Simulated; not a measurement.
Level of theory: DFT, PBE, scalar-relativistic, no spin polarisation; plane waves to 420 eV with PAW datasets, Γ-centred 8×8×4 mesh, 0.05 eV Gaussian smearing; PAW files: the program's generated set soft_2.

A compound ZrGeX has these computed properties.

| Property | Result |
| --- | --- |
| Space group | P4/nmm (No. 129) |
| Conventional cell | a = 3.814 Å, b = 3.814 Å, c = 9.337 Å, α = 90.00°, β = 90.00°, γ = 90.00° |
| Volume | 22.64 Å³/atom |
| Band gap | zero (semimetal) |
| Density of states at the Fermi level | about 0.02 states/(eV·atom) (so small a value isn't resolved on this mesh) |
| Bader charges | Zr 1.46; Ge -0.58; X -0.88 e |
| Formation energy from the elements (0 K, uncorrected) | -0.80 eV/atom |
| Shear modulus (Hill) | 46 GPa |
| Young's modulus | 110 GPa |
| Poisson's ratio | 0.19 |
| Elastically stable | yes |

Sites: Zr on 2c, Ge on 2a, X on 2c.

**Question.** Which element is X?
A. I
B. Te
C. Sb
D. Sn

**Answer.** B. X is Te, so the compound is ZrGeTe.

The Crystallography Open Database holds a cell of this formula and space group, from which this one stands far in volume, proportions or bonds. The database's entry of this formula in the relaxed cell's space group, P4/nmm, has axes of 3.866 × 3.866 × 8.599 Å and 21.42 Å³/atom (1964), the relaxed one 3.814 × 3.814 × 9.337 Å and 22.64.

Spin–orbit coupling, which matters for such heavy elements, is left out. The structure is layered, and this functional has no dispersion term, so the layers' spacing is poorly fixed, often too long, and so is what hangs on it.

Wall time of the runs with 6 atoms in the input, where recorded: PBE fixed-volume relaxation (7 runs), 7.7 to 13 s each; PBE single point, 14 s; PBE elastic-constant run, 98 s. They ran on 4 threads of AMD EPYC 9R45 (Zen 5). Launch command: `dft run input.yaml --threads 4 --pin off --max-ram 7168MiB --backend cpu --events-out ev --progress --plain --runs-dir out`. Each time covers all that its run computed. The hosts were shared with other jobs. The program was a development build.
